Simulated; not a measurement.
Theory: DFT PBE, scalar-relativistic, plane waves, PAW. Cutoff 420 eV, Γ-centred meshes of about 0.25 Å⁻¹ or finer for metals and 0.3 Å⁻¹ for insulators (2π included), Gaussian smearing. Collinear spin where magnetic atoms keep a moment.

Temperature and zero-point effects are left out.

Two forms of LuFeN2 were relaxed alike.

A. (ferromagnetic moments up to 0.9 μB)

```
CELL_PARAMETERS angstrom
1.57995 0.91218 4.75335
-1.57995 0.91218 4.75335
0.00000 -1.82436 4.75335
ATOMIC_POSITIONS crystal
Lu 0.50000 0.50000 0.50000
Fe 0.00000 0.00000 0.00000
N 0.73618 0.73618 0.73618
N 0.26382 0.26382 0.26382
```

B. (ferromagnetic moments up to 2.4 μB)

```
CELL_PARAMETERS angstrom
3.06180 -1.50997 0.00000
3.06180 1.50997 0.00000
-2.78278 0.00000 4.95922
ATOMIC_POSITIONS crystal
Lu 0.50000 0.50000 0.50000
Fe 0.00000 0.00000 0.00000
N 0.29635 0.29635 0.76613
N 0.70365 0.70365 0.23387
```

**Question.** Which is lower in energy, and by how much?

**Answer.** A is lower, by 22 meV/atom. A has Lu and Fe ordered on rock salt sites, space group R-3m (No. 166), 10.3 Å³/atom and no gap on its mesh; B has Lu and Fe ordered on rock salt sites, space group C2/m (No. 12), 11.5 Å³/atom and no gap. Counting N atoms around Fe and Lu (those within 1.25 times the shortest such distance or 1.15 times the sum of covalent radii), A has Lu 6, Fe 6 and B has Lu 6, Fe 4. The denser one is the lower, and pressure would at first widen the difference. In A, Lu has 6 N at 2.29 Å and 6 Fe at 3.00 Å; around Fe lie 6 N at 2.08 Å and 6 Lu at 3.00 Å; N is surrounded by 3 Fe at 2.08 Å and 3 Lu at 2.29 Å. In B, around Lu lie 6 N at 2.28–2.39 Å, 2 Fe at 2.99 Å, 2 Lu at 3.02 Å and 4 Fe at 3.22 Å; Fe is surrounded by 4 N at 2.00 Å, 2 N at 2.72 Å, 2 Lu at 2.99 Å, 2 Fe at 3.02 Å and 4 Lu at 3.22 Å; N is surrounded by 2 Fe at 2.00 Å and 3 Lu at 2.28–2.39 Å. Both come from trial cells of a structure search, whose lowest cell (P4/mmm, 11.1 Å³/atom) lies 72 meV/atom below the lower of the two.

For metals, differences of a few meV/atom aren't resolved. The magnetic state reached may not be the lowest. Cells relaxed within their symmetry can be saddle points. Some structure types and database cells were kept out of the candidates from the start, so a known form may be missing.

Timing: 3 of the runs behind this (PBE cell relaxation; inputs of 4 atoms) took 6.7 to 29 min of wall time each, on one thread of Arm Neoverse N1. Launch command: `dft run input.yaml --threads 1 --pin off --max-ram 2560MiB --backend cpu --events-out ev --progress --plain --runs-dir out`. The hosts were shared, and the program was a development build.
